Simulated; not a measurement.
Cu started on a Mg site in rocksalt MgS, 64 atoms, charge +1

The calculation used an electronic-structure code, DFT, PBEsol, PAW, plane waves.

Command:

```sh
dft run in.yaml --threads 8 --pin off --max-ram 118750MiB --runs-dir r --events-out ev --progress --plain --backend cuda --devices 0,
```

The input less its lattice and atoms (starting moments on atoms near the defect: 2 μB in all):

```yaml
crystal:
  symmetry: { detect: false }
kpoints:
  mp_grid: { grid: [1, 1, 1], shift: [0.25, 0.25, 0.25] }
hamiltonian:
  xc: pbesol
total_charge: 1
magnetization:
  spin_polarized: true
scf:
  occupations: { method: fermi_dirac, width: 0.01 }
relax:
  f_tol: 0.03
  max_steps: 80
  escape_saddle: false
  adjacent_minimum: "off"
output:
  forces: true
  eigenvalues: true
  populations: true
  charged_corrections: { epsilon: 10 }
```

Start:

```xyz
64
Lattice="10.3640 0.0000 0.0000 0.0000 10.3640 0.0000 0.0000 0.0000 10.3640" Properties=species:S:1:pos:R:3 pbc="T T T"
S     2.6017   10.3536   10.3329
S     2.6455   10.3589    5.1869
S     2.5878    5.2206   10.3587
S     2.5598    5.2000    5.1606
S     7.7845   10.3617   10.3406
S     7.7777    0.0085    5.1544
S     7.7830    5.1883    0.0077
S     7.7930    5.1880    5.1908
S    10.3538    2.6002    0.0029
S    10.3372    2.5860    5.2286
S     0.0195    7.7332    0.0114
S     0.0102    7.7600    5.1916
S     5.1468    2.6349    0.0294
S     5.2013    2.6262    5.2083
S     5.1887    7.7887   10.3371
S     5.2007    7.8129    5.1677
S    10.3468    0.0205    2.5284
S    10.3241    0.0127    7.7686
S     0.0168    5.1334    2.5708
S     0.0283    5.1716    7.7765
S     5.2141    0.0262    2.5687
S     5.1511   10.3395    7.7837
S     5.2022    5.1713    2.5765
S     5.1794    5.1835    7.7672
S     2.5542    2.5835    2.5905
S     2.5557    2.5880    7.7746
S     2.5559    7.7734    2.6061
S     2.5841    7.7691    7.7647
S     7.7744    2.6230    2.5814
S     7.7966    2.6014    7.7685
S     7.7597    7.7828    2.5911
S     7.7590    7.7773    7.7478
Mg   10.3525   10.3384   10.3611
Mg   10.3576   10.3437    5.1673
Mg    0.0159    5.1958   10.3454
Mg   10.3567    5.1796    5.1822
Mg    5.1990    0.0257    0.0286
Mg    5.1855    0.0083    5.1637
Mg    5.1653    5.1884   10.3342
Mg    2.5907    2.6028    0.0050
Mg    2.6042    2.5919    5.1912
Mg    2.5663    7.7735   10.3554
Mg    2.5548    7.7668    5.1374
Mg    7.7808    2.5645   10.3576
Mg    7.7934    2.6298    5.1920
Mg    7.7765    7.8025    0.0363
Mg    7.7698    7.7731    5.1850
Mg    2.6451    0.0022    2.5937
Mg    2.6091    0.0084    7.8167
Mg    2.6050    5.1713    2.5907
Mg    2.5993    5.1846    7.7879
Mg    7.7863    0.0041    2.5710
Mg    7.7761    0.0201    7.7711
Mg    7.7537    5.1623    2.5713
Mg    7.7666    5.1758    7.8093
Mg   10.3602    2.5864    2.5908
Mg   10.3292    2.5804    7.7526
Mg   10.3371    7.7398    2.5808
Mg   10.3608    7.7784    7.7873
Mg    5.2250    2.5631    2.6012
Mg    5.1606    2.5676    7.7299
Mg    5.1974    7.7770    2.6427
Mg    5.2040    7.7707    7.7906
Cu    5.1761    5.1690    5.1613
```

Steps:

| step | energy less the first (eV) | largest force component (eV/Å) |
| --- | --- | --- |
| start | 0.000 | 0.818 |
| 1 | -0.449 | 0.370 |
| 2 | -0.557 | 0.074 |
| 3 | -0.561 | 0.011 |

A structure on the way, about -0.45 eV from the start:

```
S Mg Cu
1.0
    10.36396    0.00000    0.00000
     0.00000   10.36396    0.00000
     0.00000    0.00000   10.36396
S Mg Cu
32 31 1
Direct
  0.25021 0.99894 0.99881
  0.25082 0.00059 0.49926
  0.25103 0.50110 0.99995
  0.25615 0.50034 0.49897
  0.74935 0.00055 0.00057
  0.74727 0.00055 0.50044
  0.74885 0.50127 0.99906
  0.74496 0.50022 0.49929
  0.00135 0.25230 0.99817
  0.99878 0.25112 0.50006
  0.99934 0.74993 0.99979
  0.00001 0.75058 0.49918
  0.49997 0.25068 0.99852
  0.50019 0.25723 0.49942
  0.49958 0.74782 0.00090
  0.50019 0.74295 0.49984
  0.99848 0.00164 0.25054
  0.00114 0.99962 0.75135
  0.99914 0.49977 0.25036
  0.00012 0.50039 0.74893
  0.49986 0.00030 0.24861
  0.50194 0.00185 0.74871
  0.49918 0.49891 0.25734
  0.49906 0.50129 0.74288
  0.24962 0.24988 0.24981
  0.25038 0.25098 0.74834
  0.25106 0.75065 0.25054
  0.25036 0.75037 0.74844
  0.74930 0.25052 0.25022
  0.75016 0.25099 0.75043
  0.75090 0.74896 0.25044
  0.74984 0.74985 0.74927
  0.99945 0.00124 0.00277
  0.99750 0.00012 0.50120
  0.00031 0.50188 0.99869
  0.00024 0.50102 0.49987
  0.49979 0.99910 0.00049
  0.49799 0.99727 0.49891
  0.49917 0.49851 0.99808
  0.25091 0.24930 0.99897
  0.25033 0.25059 0.49977
  0.24773 0.74996 0.99869
  0.24814 0.74924 0.49733
  0.75307 0.24939 0.00009
  0.75085 0.25238 0.50083
  0.74887 0.75196 0.00264
  0.74867 0.74944 0.50088
  0.25047 0.00023 0.24941
  0.25365 0.00094 0.75300
  0.24982 0.49998 0.25071
  0.24977 0.50131 0.75023
  0.75084 0.99917 0.25112
  0.75363 0.00127 0.75162
  0.74709 0.49742 0.24813
  0.74843 0.49966 0.75087
  0.00020 0.25076 0.24749
  0.99869 0.24905 0.74758
  0.00057 0.75010 0.24851
  0.00106 0.75077 0.75003
  0.50264 0.24812 0.24841
  0.49940 0.25094 0.74536
  0.50224 0.74785 0.25434
  0.50119 0.75127 0.75225
  0.50021 0.49783 0.49926
```

End:

```
S Mg Cu
1.0
    10.36396    0.00000    0.00000
     0.00000   10.36396    0.00000
     0.00000    0.00000   10.36396
S Mg Cu
32 31 1
Direct
  0.25084 0.00015 0.99977
  0.25227 0.00011 0.49977
  0.25226 0.50014 0.99969
  0.26189 0.50027 0.49991
  0.74920 0.00014 0.99976
  0.74775 0.00030 0.49983
  0.74778 0.50023 0.99988
  0.73817 0.50001 0.49966
  0.00004 0.25098 0.99977
  0.99995 0.25241 0.49976
  0.00004 0.74933 0.99978
  0.00012 0.74789 0.49982
  0.49998 0.25243 0.99970
  0.50013 0.26199 0.50007
  0.50006 0.74790 0.99988
  0.49988 0.73838 0.49956
  0.00002 0.00013 0.25062
  0.00003 0.00016 0.74897
  0.99995 0.50016 0.25205
  0.00014 0.50019 0.74751
  0.49999 0.00013 0.25204
  0.50008 0.00029 0.74755
  0.50012 0.50039 0.26167
  0.49990 0.49990 0.73796
  0.25021 0.25037 0.25000
  0.25015 0.25025 0.74951
  0.25016 0.74989 0.24989
  0.25027 0.75004 0.74967
  0.74978 0.25027 0.24988
  0.74992 0.25042 0.74967
  0.74989 0.75005 0.25005
  0.74984 0.74994 0.74954
  0.00002 0.00017 0.99982
  0.00003 0.00016 0.49979
  0.00003 0.50016 0.99979
  0.99999 0.50015 0.49978
  0.49999 0.00018 0.99982
  0.50002 0.00009 0.49976
  0.50001 0.50016 0.99963
  0.24949 0.24960 0.99964
  0.25041 0.25054 0.50001
  0.24951 0.75068 0.99977
  0.25045 0.74974 0.49969
  0.75052 0.24965 0.99975
  0.74961 0.25058 0.49986
  0.75059 0.75073 0.99989
  0.74961 0.74973 0.49952
  0.24948 0.00002 0.24924
  0.24954 0.00013 0.75028
  0.25039 0.50036 0.25013
  0.25046 0.50006 0.74937
  0.75052 0.00018 0.24926
  0.75058 0.00030 0.75031
  0.74959 0.50025 0.25019
  0.74967 0.49994 0.74940
  0.99986 0.24963 0.24926
  0.00003 0.24965 0.75027
  0.00003 0.75067 0.24925
  0.00017 0.75069 0.75032
  0.50014 0.25054 0.25017
  0.50001 0.25059 0.74935
  0.50005 0.74970 0.25026
  0.49990 0.74982 0.74945
  0.49998 0.50012 0.49980
```

Self-consistency was reached.

Time: 8.4 s of wall time on one NVIDIA GB300 with 8 processor threads, on a host shared with other runs; peak host memory 2 GiB.

How much energy did the relaxation gain, and which atom moved most?

0.56 eV in 3 steps, from a start with small random displacements; atom 16 (S) moved 0.16 Å, the median atom 0.04 Å (drift of the whole cell removed).

The moment started at 2 μB and ended at 2.0 μB; no other spin state is shown. The one k point has no symmetry partners, which can distort the end along one axis.
